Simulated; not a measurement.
Two states of TiPbF₆

```xyz
8
Lattice="2.6204 4.5386 0.0000 -2.6204 4.5386 0.0000 0.0000 -3.0257 4.6942" Properties=species:S:1:pos:R:3 pbc="T T T"
Pb    0.0000    3.0257    2.3471
Ti    0.0000    0.0000    0.0000
F    -0.9957    1.5946    3.5676
F     1.7373    2.8790    3.5676
F    -0.7416    4.6037    3.5676
F     0.9957    4.4569    1.1266
F    -1.7373    3.1725    1.1266
F     0.7416    1.4478    1.1266
```

Level: PBE, with U_eff = 6.27 eV on Ti d (all-electron-ortho-atomic projectors); 420 eV; 4×4×4 Γ-centred mesh; fermi-dirac occupations (width 0.1 eV); the program, fixed geometry.

State A: no moments (no spin polarisation). State B: Ti2 up (collinear spin).

Question: Compare the two self-consistent states.

Answer: State B is lower by 79.4 meV an atom at zero smearing; in free energy at this smearing B lies -85.2 meV an atom from A.

```tsv
state	free energy (meV/atom)	largest moment in a small sphere (μB)	net moment (μB/cell)	gap on mesh (eV)	pressure (GPa)	largest force (eV/Å)
A	85.2	0.00	0.00	0.79	17.4	3.76
B	0.0	0.70	0.66	metal	15.8	1.48
```

Origin: a known structure type with other elements, at an estimated volume, so it need not be a known compound. Caveats: the state breaks the symmetry of the cell; the Fermi level lies in a narrow band between gaps, which spin or distortion may split; the k mesh is coarse if the cell is a metal; atoms or cell far from equilibrium; no spin-orbit coupling, which can shift this gap by tenths of an eV.

Of two timed runs behind this (inputs of 8 atoms), the shorter took 98 s of wall time and the longer 3.8 min, on one thread (processor not recorded). The program was a development build.
